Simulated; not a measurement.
## Structure optimisation: niobium, hcp

Computed with DFT, r2SCAN, plane waves (500 eV) with PAW, scalar-relativistic. The PAW files were generated under PBE, with cores re-solved for the functional.

k-point mesh 12×12×7, Fermi-Dirac smearing 0.05 eV, starting moments 1.00 ×2 μB. Cell and atoms relax.

Starting structure:

```yaml
crystal:
  lattice:
    - [2.9403180252, 0.0, 0.0]
    - [-1.4701590126, 2.546390105, 0.0]
    - [0.0, 0.0, 4.8015393351]
  atoms:
    - { symbol: Nb, position: [0.3333333333, 0.6666666667, 0.25], spin: 1.0 }
    - { symbol: Nb, position: [0.6666666667, 0.3333333333, 0.75], spin: 1.0 }
hamiltonian:
  xc: r2scan
  pseudopotentials:
    kind: paw
    paw:
      Nb: "pseudopotentials/Nb.paw"
basis:
  ecutwfc: 500
  fft_grid_basis: typed
kpoints:
  mp_grid: { grid: [12, 12, 7], shift: [0, 0, 0] }
magnetization:
  spin_polarized: true
scf:
  occupations: { method: fermi_dirac, width: 0.05 }
relax:
  max_steps: 60
  f_tol: 0.01
  cell: {}
```

Q: What cell does the relaxation end in?

A: P6_3/mmc with a = 2.861 Å, c = 5.240 Å (c/a = 1.832); 18.57 Å³ per atom against 17.98 at the start (3.3 %).

Q: How much energy does the relaxation gain?

A: 78.1 meV per atom.

Path of the relaxation (the plane waves are chosen anew near the end, which can shift the energy a little):

| step | E − E(final) (meV/atom) | V (Å³/atom) | P (GPa) | max force (eV/Å) |
| --- | --- | --- | --- | --- |
| 0 | 78.07 | 17.975 | 5.60 | 0.000 |
| 1 | 43.22 | 19.097 | -4.67 | 0.000 |
| 2 | 14.34 | 19.109 | -4.77 | 0.000 |
| 3 | 3.00 | 18.554 | 0.39 | 0.000 |
| 4 | 0.57 | 18.568 | 0.03 | 0.000 |
| 5 | 0.56 | 18.573 | -0.01 | 0.000 |
| 6 | 0.00 | 18.573 | 0.00 | 0.000 |

Q: Which magnetic state does it end in?

A: non-magnetic.

Cost: a run of the r2SCAN relaxation behind this (2 atoms in its input) took 25 s of wall time on 2 threads of AMD EPYC 9R45 (Zen 5), with a peak memory of 0.56 GiB. The command was `dft run input.yaml --threads 2 --pin off --max-ram 6144MiB --backend cpu --events-out ev --progress --plain --runs-dir out`. The host was shared, so the time is rough. The program was a development build.
